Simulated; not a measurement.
The calculation used DFT PBE, scalar-relativistic, plane waves, PAW. Settings: cutoff 420 eV, Γ-centred meshes spaced at most about 0.3 Å⁻¹, and about 0.25 Å⁻¹ or finer for metals (2π included), Gaussian smearing. No spin polarisation in the final relaxations.

Formation energies are uncorrected and refer to the elements' standard structures at the same level (O₂ as a molecule).

A relaxed structure of ZnCd3O4 has 12.81 Å³/atom, −1.03 eV/atom against the elements, no gap on its mesh:

Space group P4/mmm (No. 123). a = 3.325 Å, b = 3.325 Å, c = 9.269 Å, α = 90.00°, β = 90.00°, γ = 90.00°
```
atom  site  symmetry       x       y       z
  Zn    1a     4/mmm  0.0000  0.0000  0.0000
  Cd    2h       4mm  0.5000  0.5000  0.2415
  Cd    1b     4/mmm  0.0000  0.0000  0.5000
   O    2g       4mm  0.0000  0.0000  0.2319
   O    1d     4/mmm  0.5000  0.5000  0.5000
   O    1c     4/mmm  0.5000  0.5000  0.0000
```

Problem. Predict cell, energy and gap of ZnCd3Te4 with the same space group and Wyckoff sites.

Solution. ZnCd3Te4 has a = 4.283 Å, c = 12.067 Å: 27.67 Å³/atom, −0.24 eV/atom against the elements, no gap on its mesh. The volume per atom changes by +115.9 % and the formation energy by +0.79 eV/atom (from unrounded values). Covalent radii: O 0.66 Å, Te 1.38 Å; electronegativities 3.44 and 2.10. The cell follows the size of the atom. Zn is surrounded by 6 Te at 2.87–3.03 Å; Cd on a site of symmetry 4mm has 6 Te at 2.99–3.04 Å; Cd on a site of symmetry 4/mmm has 6 Te at 3.03–3.16 Å; around Te on a site of symmetry 4/mmm lie 2 Cd at 2.99 Å and 4 Zn at 3.03 Å; 2 more sites not described.

```
Zn Cd Te
1.0
     4.28277    0.00000    0.00000
     0.00000    4.28277    0.00000
     0.00000    0.00000   12.06650
Zn Cd Te
1 3 4
Direct
  0.50000 0.50000 0.50000
  0.00000 0.00000 0.74775
  0.00000 0.00000 0.25225
  0.50000 0.50000 0.00000
  0.00000 0.00000 0.50000
  0.50000 0.50000 0.26218
  0.00000 0.00000 0.00000
  0.50000 0.50000 0.73782
```

The two cells were relaxed from separate starts that ended on the same group and sites; neither need be the stable form of its compound. These runs have no spin–orbit coupling, which can matter for Te. The zero gap of ZnCd3O4 P4/mmm may come from the functional, which often closes small gaps. The reference form of Te is held partly by dispersion forces, which this level lacks. Cells relaxed within their symmetry can be saddle points.

Of two of the runs behind this (PBE cell relaxation; inputs of 8 atoms), the shorter took 2 min of wall time and the longer 6.5 min, on one thread of Intel Xeon at 2.7 GHz. Launch command: `dft run input.yaml --threads 1 --pin off --max-ram 2560MiB --backend cpu --events-out ev --progress --plain --runs-dir out`. The hosts were shared with other jobs. The program was a development build.
